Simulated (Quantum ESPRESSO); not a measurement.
# GaAs (F-43m): zone-centre phonons, part 3 of 4

Aim: the zone-centre modes of GaAs (F-43m).

Quantum ESPRESSO 7.5; DFT LDA, scalar-relativistic, plane waves, GBRV ultrasoft pseudopotentials.

So far. Step 6 (Modes with the sum rule): The rule moves no optical mode by more than 0.2 cm⁻¹. Step 7 (The LO-TO splitting (1 0 0)): The field moves one mode, from 270 to 287 cm⁻¹; the others stay.

### Step 9. Linear response at Γ, volume × 0.94

It starts from a fresh copy of the ground state of step 8.

The input, ph.in:

```
phonons
 &inputph
    prefix='x',
    outdir='./tmp',
    fildyn='s.dyn',
    tr2_ph=1.0d-18,
    epsil=.true.,
 /
0.000000000000 0.000000000000 0.000000000000
```

Command:

```sh
OMP_NUM_THREADS=1 mpirun -n 4 ph.x -nk 4 -in ph.in > ph.out
```

What it wrote:

```text
[banners, grids, parts of the stress and lines that vanish by symmetry left out]
[banner, memory and clock lines left out]
Program PHONON v.7.5

     ./tmp/x.save/

     IMPORTANT: XC functional enforced from input :
     Exchange-correlation= PZ
                           (   1   1   0   0   0   0   0)
     Any further DFT definition will be discarded
     Please, verify this is what you really want

     G-vector sticks info

     Reading collected, re-writing distributed wavefunctions in ./tmp/

     Number and degeneracy of irreps per q-point
       N         xq(1)         xq(2)         xq(3)   N irreps
       1   0.000000000   0.000000000   0.000000000       2
        3   3

     Calculation of q =    0.0000000   0.0000000   0.0000000

     phonons

     bravais-lattice index     =            2
     lattice parameter (alat)  =      10.3847  a.u.
     unit-cell volume          =     279.9784 (a.u.)^3
     number of atoms/cell      =            2
     number of atomic types    =            2
     kinetic-energy cut-off    =      50.0000  Ry
     charge density cut-off    =     400.0000  Ry
     convergence threshold     =      1.0E-18
     beta                      =       0.7000
     number of iterations used =            4
     Exchange-correlation= PZ
                           (   1   1   0   0   0   0   0)

     celldm(1)=   10.38472  celldm(2)=    0.00000  celldm(3)=    0.00000
     celldm(4)=    0.00000  celldm(5)=    0.00000  celldm(6)=    0.00000

     crystal axes: (cart. coord. in units of alat)
               a(1) = ( -0.5000  0.0000  0.5000 )
               a(2) = (  0.0000  0.5000  0.5000 )
               a(3) = ( -0.5000  0.5000  0.0000 )

     reciprocal axes: (cart. coord. in units 2 pi/alat)
               b(1) = ( -1.0000 -1.0000  1.0000 )
               b(2) = (  1.0000  1.0000  1.0000 )
               b(3) = ( -1.0000  1.0000 -1.0000 )

     Atoms inside the unit cell:

     Cartesian axes

     site n.  atom      mass           positions (alat units)
        1  Ga     69.7230   tau(    1) = (    0.00000    0.00000    0.00000  )
        2  As     74.9216   tau(    2) = (   -0.25000    0.25000    0.25000  )

     Computing dynamical matrix for
                    q = (   0.0000000   0.0000000   0.0000000 )

     25 Sym.Ops. (with q -> -q+G )

     G cutoff = 1092.6722  (  38013 G-vectors)     FFT grid: ( 48, 48, 48)
     G cutoff =  546.3361  (  13371 G-vectors)  smooth grid: ( 36, 36, 36)
     number of k points=    60
                       cart. coord. in units 2pi/alat
        k(    1) = (  -0.0625000   0.0625000   0.0625000), wk =   0.0078125
        k(    2) = (  -0.1875000   0.1875000  -0.0625000), wk =   0.0234375
        k(    3) = (  -0.3125000   0.3125000  -0.1875000), wk =   0.0234375
        [... further k-points left out ...]

     PseudoPot. # 1 for Ga read from file:
     ./pseudo/Ga.upf
     Pseudo is Ultrasoft + core correction, Zval = 19.0
     Using radial grid of  871 points,  6 beta functions with:
                l(1) =   0
                l(2) =   0
                l(3) =   1
                l(4) =   1
                l(5) =   2
                l(6) =   2
     Q(r) pseudized with  8 coefficients,  rinner =    1.250   1.250   1.250
                                                       1.250   1.250

     PseudoPot. # 2 for As read from file:
     ./pseudo/As.upf
     Pseudo is Ultrasoft + core correction, Zval =  5.0
     Using radial grid of  875 points,  6 beta functions with:
                l(1) =   0
                l(2) =   0
                l(3) =   1
                l(4) =   1
                l(5) =   2
                l(6) =   2
     Q(r) pseudized with  8 coefficients,  rinner =    1.300   1.300   1.300
                                                       1.300   1.300

     Mode symmetry, T_d (-43m)  point group:

     Electric field:
     Dielectric constant
     Born effective charges as d Force / d E

     Atomic displacements:
     There are    2 irreducible representations

     Representation     1      3 modes -  To be done

     Representation     2      3 modes -  To be done

     Alpha used in Ewald sum =   2.8000

     Electric Fields Calculation

      iter #   1   av.it.:   8.7
      thresh= 1.000E-02 alpha_mix =  0.700 |ddv_scf|^2 =  5.969E-08

      iter #   2   av.it.:  20.8
      thresh= 2.443E-05 alpha_mix =  0.700 |ddv_scf|^2 =  2.150E-09

      iter #   3   av.it.:  20.3
      thresh= 4.637E-06 alpha_mix =  0.700 |ddv_scf|^2 =  3.466E-11

      iter #   4   av.it.:  21.6
      thresh= 5.887E-07 alpha_mix =  0.700 |ddv_scf|^2 =  4.144E-13

      iter #   5   av.it.:  20.8
      thresh= 6.438E-08 alpha_mix =  0.700 |ddv_scf|^2 =  8.042E-16

      iter #   6   av.it.:  21.7
      thresh= 2.836E-09 alpha_mix =  0.700 |ddv_scf|^2 =  2.479E-17

      iter #   7   av.it.:  22.3
      thresh= 4.979E-10 alpha_mix =  0.700 |ddv_scf|^2 =  8.985E-19

     End of electric fields calculation

          Dielectric constant in cartesian axis

          (      12.681915716      -0.000000000      -0.000000000 )
          (       0.000000000      12.681915716      -0.000000000 )
          (      -0.000000000      -0.000000000      12.681915716 )

          Effective charges (d Force / dE) in cartesian axis without acoustic sum rule applied (asr)

           atom    1  Ga    Mean Z*:        1.94821
      Ex  (        1.94821       -0.00000        0.00000 )
      Ey  (       -0.00000        1.94821        0.00000 )
      Ez  (        0.00000        0.00000        1.94821 )
           atom    2  As    Mean Z*:       -1.94989
      Ex  (       -1.94989        0.00000        0.00000 )
      Ey  (        0.00000       -1.94989       -0.00000 )
      Ez  (        0.00000       -0.00000       -1.94989 )

          Effective charges Sum: Mean:       -0.00169
             -0.00169        0.00000        0.00000
              0.00000       -0.00169       -0.00000
              0.00000        0.00000       -0.00169

          Effective charges (d Force / dE) in cartesian axis with asr applied:
           atom    1  Ga    Mean Z*:        1.94905
      E*x (        1.94905       -0.00000        0.00000 )
      E*y (       -0.00000        1.94905        0.00000 )
      E*z (        0.00000        0.00000        1.94905 )
           atom    2  As    Mean Z*:       -1.94905
      E*x (       -1.94905        0.00000       -0.00000 )
      E*y (        0.00000       -1.94905       -0.00000 )
      E*z (       -0.00000       -0.00000       -1.94905 )

     Representation #   1 modes #   1   2   3

     Self-consistent Calculation

      iter #   1   av.it.:   7.9
      thresh= 1.000E-02 alpha_mix =  0.700 |ddv_scf|^2 =  2.670E-08

      iter #   2   av.it.:  21.7
      thresh= 1.634E-05 alpha_mix =  0.700 |ddv_scf|^2 =  1.423E-09

      iter #   3   av.it.:  20.7
      thresh= 3.773E-06 alpha_mix =  0.700 |ddv_scf|^2 =  3.697E-11

      iter #   4   av.it.:  20.8
      thresh= 6.080E-07 alpha_mix =  0.700 |ddv_scf|^2 =  4.777E-13

      iter #   5   av.it.:  22.2
      thresh= 6.911E-08 alpha_mix =  0.700 |ddv_scf|^2 =  2.951E-15

      iter #   6   av.it.:  22.0
      thresh= 5.433E-09 alpha_mix =  0.700 |ddv_scf|^2 =  1.015E-16

      iter #   7   av.it.:  21.9
      thresh= 1.008E-09 alpha_mix =  0.700 |ddv_scf|^2 =  4.758E-18

[...]
End of self-consistent calculation

     Convergence has been achieved

     Representation #   2 modes #   4   5   6

     Self-consistent Calculation

[...]
iter #   3   av.it.:  22.1
      thresh= 3.238E-05 alpha_mix =  0.700 |ddv_scf|^2 =  2.263E-09

      iter #   4   av.it.:  22.4
      thresh= 4.757E-06 alpha_mix =  0.700 |ddv_scf|^2 =  6.154E-12

      iter #   5   av.it.:  21.5
      thresh= 2.481E-07 alpha_mix =  0.700 |ddv_scf|^2 =  1.468E-13

      iter #   6   av.it.:  21.6
      thresh= 3.831E-08 alpha_mix =  0.700 |ddv_scf|^2 =  7.226E-15

      iter #   7   av.it.:  22.0
      thresh= 8.501E-09 alpha_mix =  0.700 |ddv_scf|^2 =  2.439E-16

      iter #   8   av.it.:  22.0
      thresh= 1.562E-09 alpha_mix =  0.700 |ddv_scf|^2 =  2.130E-18

      iter #   9   av.it.:  22.9
      thresh= 1.460E-10 alpha_mix =  0.700 |ddv_scf|^2 =  1.820E-20

     End of self-consistent calculation

     Convergence has been achieved

     Number of q in the star =    1
     List of q in the star:
          1   0.000000000   0.000000000   0.000000000

          Dielectric constant in cartesian axis

          (      12.681915716      -0.000000000      -0.000000000 )
          (       0.000000000      12.681915716      -0.000000000 )
          (      -0.000000000      -0.000000000      12.681915716 )

          Effective charges (d Force / dE) in cartesian axis without acoustic sum rule applied (asr)

           atom    1  Ga    Mean Z*:        1.94821
      Ex  (        1.94821       -0.00000        0.00000 )
      Ey  (       -0.00000        1.94821        0.00000 )
      Ez  (        0.00000        0.00000        1.94821 )
           atom    2  As    Mean Z*:       -1.94989
      Ex  (       -1.94989        0.00000        0.00000 )
      Ey  (        0.00000       -1.94989       -0.00000 )
      Ez  (        0.00000       -0.00000       -1.94989 )

          Effective charges Sum: Mean:       -0.00169
             -0.00169        0.00000        0.00000
              0.00000       -0.00169       -0.00000
              0.00000        0.00000       -0.00169

          Effective charges (d Force / dE) in cartesian axis with asr applied:
           atom    1  Ga    Mean Z*:        1.94905
      E*x (        1.94905       -0.00000        0.00000 )
      E*y (       -0.00000        1.94905        0.00000 )
      E*z (        0.00000        0.00000        1.94905 )
           atom    2  As    Mean Z*:       -1.94905
      E*x (       -1.94905        0.00000       -0.00000 )
      E*y (        0.00000       -1.94905       -0.00000 )
      E*z (       -0.00000       -0.00000       -1.94905 )

     Diagonalizing the dynamical matrix

     q = (    0.000000000   0.000000000   0.000000000 )

 **************************************************************************
     freq (    1) =      -0.242910 [THz] =      -8.102601 [cm-1]
     freq (    2) =      -0.242910 [THz] =      -8.102601 [cm-1]
     freq (    3) =      -0.242910 [THz] =      -8.102601 [cm-1]
     freq (    4) =       8.719798 [THz] =     290.861141 [cm-1]
     freq (    5) =       8.719798 [THz] =     290.861141 [cm-1]
     freq (    6) =       8.719798 [THz] =     290.861141 [cm-1]
 **************************************************************************

     Mode symmetry, T_d (-43m)  point group:

     freq (   1-   3) =         -8.1  [cm-1]   --> T_2  G_15 P_4   I+R
     freq (   4-   6) =        290.9  [cm-1]   --> T_2  G_15 P_4   I+R
```

Elapsed: 4.4 min, on 4 MPI ranks of Arm Neoverse V2, shared host; 18 min of CPU time.

Read from the output:

```yaml
miss_of_the_charge_sum_rule: 0.001680 e
largest_acoustic_frequency_at_the_zone_centre_before_the_sum_rule: -8.1 cm⁻¹
highest_optical_zone_centre_mode_no_lo_to_term: 290.9 cm⁻¹
lowest_optical_zone_centre_mode: 290.9 cm⁻¹
mean_high_frequency_dielectric_constant: 12.68
largest_born_charge_in_size_third_of_the_trace: 1.950 e
```

Born charge (rows field, columns displacement), before the sum rule (e), principal values of the symmetric part by kind of site:

| atom | atoms with these values | low | middle | high | mean |
| --- | --- | --- | --- | --- | --- |
| Ga1 | 1 | 1.95 | 1.95 | 1.95 | 1.95 |
| As2 | 1 | -1.95 | -1.95 | -1.95 | -1.95 |

In full for As2:

```
-1.95  0.00  0.00
 0.00 -1.95  0.00
 0.00  0.00 -1.95
```

High-frequency dielectric tensor:

```
12.68  0.00  0.00
 0.00 12.68  0.00
 0.00  0.00 12.68
```

The highest optical mode without the LO-TO term lies at 290.9 cm⁻¹.

### Step 10. Ground state, volume × 0.97

The input, scf.in:

```
 &control
    calculation='scf',
    prefix='x',
    outdir='./tmp',
    pseudo_dir='./pseudo',
    tprnfor=.true.,
    tstress=.true.,
 /
 &system
    ibrav=2,
    celldm(1)=10.49404166,
    nat=2,
    ntyp=2,
    ecutwfc=50.0,
    ecutrho=400.0,
    occupations='fixed',
    nbnd=14,
 /
 &electrons
    conv_thr=1.0d-12,
    mixing_beta=0.7,
    electron_maxstep=100,
 /
ATOMIC_SPECIES
 Ga     69.7230  Ga.upf
 As     74.9216  As.upf
ATOMIC_POSITIONS crystal
 Ga     0.000000000   0.000000000   0.000000000
 As     0.250000000   0.250000000   0.250000000
K_POINTS automatic
 8 8 8 1 1 1
```

Command:

```sh
OMP_NUM_THREADS=1 mpirun -n 4 pw.x -nk 4 -in scf.in > scf.out
```

What it wrote:

```text
[banners, grids, parts of the stress and lines that vanish by symmetry left out]
[banner, memory and clock lines left out]
Program PWSCF v.7.5

[...]
kinetic-energy cutoff     =      50.0000  Ry
     charge density cutoff     =     400.0000  Ry
     scf convergence threshold =      1.0E-12
[...]
Exchange-correlation= SLA  PZ   NOGX NOGC
                           (   1   1   0   0   0   0   0)
[...]
24 Sym. Ops. (no inversion) found
[...]
number of k points=    60
[...]
End of self-consistent calculation
[...]
highest occupied, lowest unoccupied level (ev):     7.6023    8.7044
!    total energy              =    -454.82653681 Ry
[...]
convergence has been achieved in  15 iterations
[...]
atom    1 type  1   force =     0.00000000    0.00000000    0.00000000
     atom    2 type  2   force =    -0.00000000   -0.00000000   -0.00000000
     Total force =     0.000000     Total SCF correction =     0.000000
[...]
total   stress  (Ry/bohr**3)                   (kbar)     P=       24.14
[...]
XML data file, charge density, pseudopotentials, collected wavefunctions
```

Wall time 12 s (4 MPI ranks).

Read from the output:

- volume per atom: 21.41 Å³
- pressure: 2.414 GPa
- gap on the k-mesh: 1.102 eV

### Step 11. Zone-centre response, volume × 0.97

It starts from a fresh copy of the ground state of step 10.

ph.in is that of step 9.

Command:

```sh
OMP_NUM_THREADS=1 mpirun -n 4 ph.x -nk 4 -in ph.in > ph.out
```

What it wrote:

```text
[banners, grids, parts of the stress and lines that vanish by symmetry left out]
[banner, memory and clock lines left out]
Program PHONON v.7.5

[...]
Exchange-correlation= PZ
                           (   1   1   0   0   0   0   0)
[...]
kinetic-energy cut-off    =      50.0000  Ry
     charge density cut-off    =     400.0000  Ry
     convergence threshold     =      1.0E-18
[...]
Exchange-correlation= PZ
                           (   1   1   0   0   0   0   0)
[...]
q = (   0.0000000   0.0000000   0.0000000 )
     25 Sym.Ops. (with q -> -q+G )
     G cutoff = 1115.7986  (  39189 G-vectors)     FFT grid: ( 48, 48, 48)
     G cutoff =  557.8993  (  13803 G-vectors)  smooth grid: ( 36, 36, 36)
     number of k points=    60
[...]
Mode symmetry, T_d (-43m)  point group:
[...]
Dielectric constant
[...]
End of electric fields calculation
          Dielectric constant in cartesian axis
[...]
Ey  (        0.00000        2.00612       -0.00000 )
      Ez  (        0.00000       -0.00000        2.00612 )
           atom    2  As    Mean Z*:       -2.00862
      Ex  (       -2.00862       -0.00000       -0.00000 )
      Ey  (       -0.00000       -2.00862        0.00000 )
      Ez  (       -0.00000        0.00000       -2.00862 )
          Effective charges Sum: Mean:       -0.00250
[...]
Effective charges (d Force / dE) in cartesian axis with asr applied:
           atom    1  Ga    Mean Z*:        2.00737
[...]
atom    2  As    Mean Z*:       -2.00737
[...]
q = (    0.000000000   0.000000000   0.000000000 )
[...]
freq (    1) =      -0.230445 [THz] =      -7.686817 [cm-1]
     freq (    2) =      -0.230445 [THz] =      -7.686817 [cm-1]
     freq (    3) =      -0.230445 [THz] =      -7.686817 [cm-1]
     freq (    4) =       8.393422 [THz] =     279.974429 [cm-1]
     freq (    5) =       8.393422 [THz] =     279.974429 [cm-1]
     freq (    6) =       8.393422 [THz] =     279.974429 [cm-1]
[...]
Mode symmetry, T_d (-43m)  point group:
     freq (   1-   3) =         -7.7  [cm-1]   --> T_2  G_15 P_4   I+R
     freq (   4-   6) =        280.0  [cm-1]   --> T_2  G_15 P_4   I+R
```

Wall time 4.5 min (4 MPI ranks).

This step gave:

```yaml
miss_of_the_charge_sum_rule: 0.002500 e
largest_acoustic_frequency_at_the_zone_centre_before_the_sum_rule: -7.69 cm⁻¹
highest_optical_zone_centre_mode_no_lo_to_term: 280.0 cm⁻¹
lowest_optical_zone_centre_mode: 280.0 cm⁻¹
mean_high_frequency_dielectric_constant: 13.28
largest_born_charge_in_size_third_of_the_trace: 2.009 e
```

Born charge (rows field, columns displacement), before the sum rule (e), principal values of the symmetric part by kind of site:

| atom | atoms with these values | low | middle | high | mean |
| --- | --- | --- | --- | --- | --- |
| Ga1 | 1 | 2.01 | 2.01 | 2.01 | 2.01 |
| As2 | 1 | -2.01 | -2.01 | -2.01 | -2.01 |

In full for As2:

```
-2.01  0.00  0.00
 0.00 -2.01  0.00
 0.00  0.00 -2.01
```

The highest optical mode without the LO-TO term lies at 280.0 cm⁻¹, -10.9 from the run before.

### Step 12. Ground state, volume × 1.03

scf.in, as its differences from that of step 10:

```diff
@@ -10,3 +10,3 @@
     ibrav=2,
-    celldm(1)=10.49404166,
+    celldm(1)=10.70609963,
     nat=2,
```

Command:

```sh
OMP_NUM_THREADS=1 mpirun -n 4 pw.x -nk 4 -in scf.in > scf.out
```

What it wrote:

```text
[banners, grids, parts of the stress and lines that vanish by symmetry left out]
[banner, memory and clock lines left out]
Program PWSCF v.7.5

[...]
kinetic-energy cutoff     =      50.0000  Ry
     charge density cutoff     =     400.0000  Ry
     scf convergence threshold =      1.0E-12
[...]
Exchange-correlation= SLA  PZ   NOGX NOGC
                           (   1   1   0   0   0   0   0)
[...]
24 Sym. Ops. (no inversion) found
[...]
number of k points=    60
[...]
End of self-consistent calculation
[...]
highest occupied, lowest unoccupied level (ev):     6.8271    7.7512
!    total energy              =    -454.82681198 Ry
[...]
convergence has been achieved in  16 iterations
[...]
atom    1 type  1   force =     0.00000000   -0.00000000    0.00000000
     atom    2 type  2   force =    -0.00000000    0.00000000   -0.00000000
     Total force =     0.000000     Total SCF correction =     0.000000
[...]
total   stress  (Ry/bohr**3)                   (kbar)     P=      -20.77
[...]
XML data file, charge density, pseudopotentials, collected wavefunctions
```

It took 13 s on 4 MPI ranks; 51 s of CPU time.

Read from the output:

```
volume per atom   : 22.73 Å³
pressure          : -2.077 GPa
gap on the k-mesh : 0.9241 eV
```

### Step 13. Zone-centre response, volume × 1.03

It starts from a fresh copy of the ground state of step 12.

ph.in is that of step 11.

Command:

```sh
OMP_NUM_THREADS=1 mpirun -n 4 ph.x -nk 4 -in ph.in > ph.out
```

What it wrote:

```text
[banners, grids, parts of the stress and lines that vanish by symmetry left out]
[banner, memory and clock lines left out]
Program PHONON v.7.5

[...]
Exchange-correlation= PZ
                           (   1   1   0   0   0   0   0)
[...]
kinetic-energy cut-off    =      50.0000  Ry
     charge density cut-off    =     400.0000  Ry
     convergence threshold     =      1.0E-18
[...]
Exchange-correlation= PZ
                           (   1   1   0   0   0   0   0)
[...]
q = (   0.0000000   0.0000000   0.0000000 )
     25 Sym.Ops. (with q -> -q+G )
     G cutoff = 1161.3492  (  41391 G-vectors)     FFT grid: ( 50, 50, 50)
     G cutoff =  580.6746  (  14649 G-vectors)  smooth grid: ( 36, 36, 36)
     number of k points=    60
[...]
Mode symmetry, T_d (-43m)  point group:
[...]
Dielectric constant
[...]
End of electric fields calculation
          Dielectric constant in cartesian axis
[...]
Ey  (        0.00000        2.12249        0.00000 )
      Ez  (        0.00000        0.00000        2.12249 )
           atom    2  As    Mean Z*:       -2.12732
      Ex  (       -2.12732       -0.00000       -0.00000 )
      Ey  (       -0.00000       -2.12732       -0.00000 )
      Ez  (        0.00000       -0.00000       -2.12732 )
          Effective charges Sum: Mean:       -0.00484
[...]
Effective charges (d Force / dE) in cartesian axis with asr applied:
           atom    1  Ga    Mean Z*:        2.12490
[...]
atom    2  As    Mean Z*:       -2.12490
[...]
q = (    0.000000000   0.000000000   0.000000000 )
[...]
freq (    1) =      -0.179446 [THz] =      -5.985672 [cm-1]
     freq (    2) =      -0.179446 [THz] =      -5.985672 [cm-1]
     freq (    3) =      -0.179446 [THz] =      -5.985672 [cm-1]
     freq (    4) =       7.796451 [THz] =     260.061618 [cm-1]
     freq (    5) =       7.796451 [THz] =     260.061618 [cm-1]
     freq (    6) =       7.796451 [THz] =     260.061618 [cm-1]
[...]
Mode symmetry, T_d (-43m)  point group:
     freq (   1-   3) =         -6.0  [cm-1]   --> T_2  G_15 P_4   I+R
     freq (   4-   6) =        260.1  [cm-1]   --> T_2  G_15 P_4   I+R
```

The job ended after 4.6 min (4 MPI ranks; 18 min of CPU time).

This step gave:

- miss of the charge sum rule: 0.004830 e
- largest acoustic frequency at the zone centre before the sum rule: -5.99 cm⁻¹
- highest optical zone-centre mode (no LO-TO term): 260.1 cm⁻¹
- lowest optical zone-centre mode: 260.1 cm⁻¹
- mean high-frequency dielectric constant: 14.90
- largest Born charge in size (third of the trace): 2.127 e

Born charge (rows field, columns displacement), before the sum rule (e), principal values of the symmetric part by kind of site:

| atom | atoms with these values | low | middle | high | mean |
| --- | --- | --- | --- | --- | --- |
| Ga1 | 1 | 2.12 | 2.12 | 2.12 | 2.12 |
| As2 | 1 | -2.13 | -2.13 | -2.13 | -2.13 |

In full for As2:

```
-2.13  0.00  0.00
 0.00 -2.13  0.00
 0.00  0.00 -2.13
```

The highest optical mode without the LO-TO term lies at 260.1 cm⁻¹, -19.9 from the run before.

(Continued in part 4 of 4.)

[Host names and launcher messages were left out of these logs when they were recorded.]

[Logs are printed without paths, hosts, clocks, repeated set-up lines and the standing remarks that a program may print on its own settings, such as how far it seeks lower states.]

[Hosts, paths, dates, database ids (printed as entryN), source tags and the programs' standing remarks are cut or masked in the printed files.]
